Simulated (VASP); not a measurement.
## MgSe: band structure with PBE

MgSe:

```
Mg Se
1.0
     4.25333    0.00000    0.00000
    -2.12666    3.68349    0.00000
     0.00000    0.00000    6.86785
Mg Se
2 2
Cartesian
  2.1267 1.2278 3.4224
  0.0000 2.4557 6.8563
  2.1267 1.2278 6.0220
  0.0000 2.4557 2.5881
```

The cell was built by a generator and needn't be a form met in nature.

```
Program                : VASP 6.6.1
Task                   : band structure
Functional             : PBE
Potentials or basis    : VASP PAW PBE potentials, release 64 (Mg, Se)
Cutoff                 : 520 eV
k mesh                 : 8 × 8 × 4
Occupations            : gaussian, width 0.03 eV
Spin                   : no spin polarisation
Further INCAR settings : ALGO = Fast; EDIFF = 1e-07
```

| Property | Result |
| --- | --- |
| Band gap on the k mesh | 2.56 eV, direct |
| Band gap along the path | 2.56 eV, direct |

Levels at the corners of the path, in eV from the valence-band top:
```csv
point,band 4,band 5,band 6,band 7,band 8,band 9,band 10,band 11,band 12
Γ,-0.49,-0.49,-0.06,-0.06,0.00,2.56,3.85,6.75,6.75
M,-2.47,-1.87,-1.18,-0.92,-0.42,4.17,4.63,5.11,6.84
M,-2.47,-1.87,-1.18,-0.92,-0.42,4.17,4.63,5.11,6.84
K,-2.35,-2.35,-1.33,-1.33,-1.31,4.41,6.71,6.72,6.78
K,-2.35,-2.35,-1.33,-1.33,-1.31,4.41,6.72,6.72,6.78
Γ,-0.49,-0.49,-0.06,-0.06,0.00,2.56,3.85,6.75,6.75
Γ,-0.49,-0.49,-0.06,-0.06,0.00,2.56,3.85,6.75,6.75
A,-1.96,-0.28,-0.28,-0.28,-0.28,4.08,4.08,6.89,6.90
A,-1.96,-0.28,-0.28,-0.28,-0.28,4.08,4.08,6.89,6.94
L,-3.06,-0.84,-0.84,-0.82,-0.82,4.03,4.03,5.55,5.55
L,-3.06,-0.84,-0.84,-0.82,-0.82,4.03,4.03,5.55,5.55
H,-2.79,-1.90,-1.90,-0.55,-0.55,4.97,4.97,5.97,5.97
H,-2.79,-1.90,-1.90,-0.55,-0.55,4.97,4.97,5.97,5.97
A,-1.96,-0.28,-0.28,-0.28,-0.28,4.08,4.08,6.89,6.92
L,-3.06,-0.84,-0.84,-0.82,-0.82,4.03,4.03,5.55,5.55
M,-2.47,-1.87,-1.18,-0.92,-0.42,4.17,4.63,5.11,6.84
K,-2.35,-2.35,-1.33,-1.33,-1.31,4.41,6.72,6.72,6.78
H,-2.79,-1.90,-1.90,-0.55,-0.55,4.97,4.97,5.97,5.97
```

Run time: 21 s on 4 MPI ranks on Intel(R) Xeon(R) 6975P-C (Granite Rapids), on a shared host, peak memory 0.28 GiB a rank.

Caveat: the log is that of the step along the path at fixed density, whose energy, stress, charges and moments have no meaning. A hybrid or GW would open this gap; PBE tends to underestimate it.
